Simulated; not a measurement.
Two states of Fe2BO4

```
Fe B O
1.0
     0.00000    4.00428    4.00428
     4.00428    0.00000    4.00428
     4.00428    4.00428    0.00000
Fe B O
4 2 8
Cartesian
  5.0053 5.0053 5.0053
  5.0053 3.0032 3.0032
  3.0032 3.0032 5.0053
  3.0032 5.0053 3.0032
  0.0000 0.0000 0.0000
  2.0021 2.0021 2.0021
  2.9263 2.9263 2.9263
  7.0844 4.9285 4.9285
  5.0822 5.0822 2.9263
  4.9285 7.0844 4.9285
  2.9263 5.0822 5.0822
  7.0844 7.0844 7.0844
  5.0822 2.9263 5.0822
  4.9285 4.9285 7.0844
```

Method: PBE; PAW, plane waves to 420 eV, 5×5×5 Γ-centred mesh, gaussian occupations (width 0.0458 eV), atoms fixed.

State A: Fe1 up, Fe2 down, Fe3 up, Fe4 down (collinear spin). State B: Fe1 up, Fe2 up, Fe3 up, Fe4 up (collinear spin).

Question: Compare the two self-consistent states.

Answer: State B is lower by 11.0 meV an atom at zero smearing.

```
state  free energy (meV/atom)  largest moment in a small sphere (μB)  net moment (μB/cell)  gap on mesh (eV)  pressure (GPa)  largest force (eV/Å)
    A                    11.3                                   3.51                  0.00              0.21           -10.6                  1.62
    B                     0.0                                   3.61                 17.98             metal            -9.7                  1.75
```

Origin: a known structure type with other elements, at an estimated volume, so it need not be a known compound. Caveats: semilocal functionals often miss the gap of such magnets; atoms or cell far from equilibrium; an odd or shifted mesh can miss the band edges, so this level's true gap may be smaller; gaps of Fe, Co and Ni magnets come out low on these datasets.

Timing: of two timed runs behind this (inputs of 14 atoms), the shorter took 89 s of wall time and the longer 90 s, on 2 threads (processor not recorded). The program was a development build.
